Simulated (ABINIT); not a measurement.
Wanted: the native input for an ABINIT 10.8.3 (patched build) run.

```
Task                : single point
Functional          : PBE
Potentials or basis : JTH PAW PBE v2.0
Cutoff              : 599 eV
k mesh              : 7 × 7 × 7
Occupations         : fermi-dirac, width 0.05 eV
Spin                : no spin polarisation
Fine-grid cutoff    : 1197.3 eV
```

The system is SnSe.

```
Sn Se
1.0
     0.00000    3.39084    3.39084
     3.39084    0.00000    3.39084
     3.39084    3.39084    0.00000
Sn Se
1 1
Direct
  0.00166 0.00614 0.99985
  0.75355 0.73023 0.75952
```

The cell was built by a generator and needn't be a form met in nature.

The cell isn't the ideal one: atoms moved at random, drawn with an rms of 0.05 Å.

These files were run (other wordings do the same):

run.abi

```
# Pseudopotentials
pp_dirpath "./"
pseudos "Sn.GGA_PBE-JTH.xml, Se.GGA_PBE-JTH.xml"

# Structure
acell 9.0619395867 9.0619395867 9.0619395867
rprim
     0.0000000000     0.7071067812     0.7071067812
     0.7071067812     0.0000000000     0.7071067812
     0.7071067812     0.7071067812     0.0000000000
ntypat 2
znucl 50 34
natom 2
typat 1 2
xred
     0.0016580000     0.0061360000    -0.0001470000
     0.7535530000     0.7302350000     0.7595230000
chkprim 0
chksymtnons 0
tolsym 1.0e-6

# Plane-wave basis
ecut 22.0
pawecutdg 44.0
pawxcdev 0

# k points
kptopt 1
ngkpt 7 7 7
nshiftk 1
shiftk 0.0 0.0 0.0

# Exchange and correlation
ixc 11

# Bands and occupations
nband 14
occopt 3
tsmear 0.05 eV

# SCF cycle
nstep 100
tolvrs 1.0e-9

# Output
iomode 3
prtwf 0
prteig 0
prtebands 0
enunit 1
prtden 1
prtvha 1
prtvclmb 1
prtpot 1
```

Potentials or basis: JTH PAW PBE v2.0.

Launch:

```sh
$ abinit run.abi > log 2>&1
```

Results of the run:

```yaml
Pressure: 0.0 GPa
Largest_force: 0.254 eV/Å
Band_gap_on_the_k_mesh: 0.25 eV, indirect (least direct gap 0.76 eV)
Valence_electrons_inside_the_program's_atomic_spheres: Sn 11.76; Se 3.89
```

Caveat: spin-orbit coupling is left out, which moves the levels of the heavy elements; an odd mesh through Γ misses points on the zone boundary, where band edges often lie.

Run time: 3.8 min on 1 thread of Arm Neoverse V1, with other jobs on the host, peak memory 0.35 GiB.
